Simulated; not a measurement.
A relaxed cell of Al₂W₃ is given with its symmetry left out. The cell was found from a proposed guess, not taken from experiment.

Computed with an electronic-structure code, DFT PBE, scalar-relativistic, plane waves, PAW. Cutoff 420 eV, Γ-centred mesh, Gaussian smearing, no spin polarisation.

```
Al W
1.0
     2.23084    1.28798    4.56126
    -2.23084    1.28798    4.56126
     0.00000   -2.57595    4.56126
Al W
2 3
Direct
  0.60287 0.60287 0.60287
  0.39713 0.39713 0.39713
  0.19102 0.19102 0.19102
  0.80898 0.80898 0.80898
  0.00000 0.00000 0.00000
```

The zero of energy is the elements' standard structures at the same level; no fitted shifts are applied.

Q: Find its symmetry and describe it.

A: R-3m (No. 166), with Al and W ordered on bcc sites. Conventional cell: a = 4.462 Å, c = 13.684 Å. Al has 7 W at 2.72–2.82 Å, 1 Al at 2.82 Å, 3 W at 3.11 Å and 3 Al at 3.11 Å; W on a site of symmetry 3m is surrounded by 4 W at 2.61–2.66 Å, 4 Al at 2.79–2.82 Å, 3 Al at 3.11 Å and 3 W at 3.23 Å; W on a site of symmetry -3m is surrounded by 2 W at 2.61 Å, 6 Al at 2.72 Å and 6 W at 3.23 Å.

Q: What is its formation energy per atom?

A: +0.03 eV/atom. A positive value: parting into the elements would lower its energy.

Q: Is it a metal?

A: Yes, bands cross the Fermi level on the 12×12×12 mesh.

The last run used a 12×12×12 mesh for its 5-atom cell and Gaussian smearing of 0.10 eV. The k mesh leaves some 4 meV/atom of noise in the energy of each metallic cell. These runs have no spin–orbit coupling, which can matter for W. Symmetry constrained the relaxation, so the result can be a saddle point. Another cell of the same search, in I4/mmm, lies 36 meV/atom lower, so this cell isn't the stable form at this level.

Timing: 3 of the runs behind this (PBE cell relaxation; inputs of 5 atoms) took 13 s to 2 min of wall time each, on one thread of Intel Xeon Platinum 8259CL (Skylake/Cascade Lake). Launch command: `dft run input.yaml --threads 1 --pin off --max-ram 2560MiB --backend cpu --events-out ev --progress --plain --runs-dir out`. The hosts were shared with other jobs. The program was a development build.
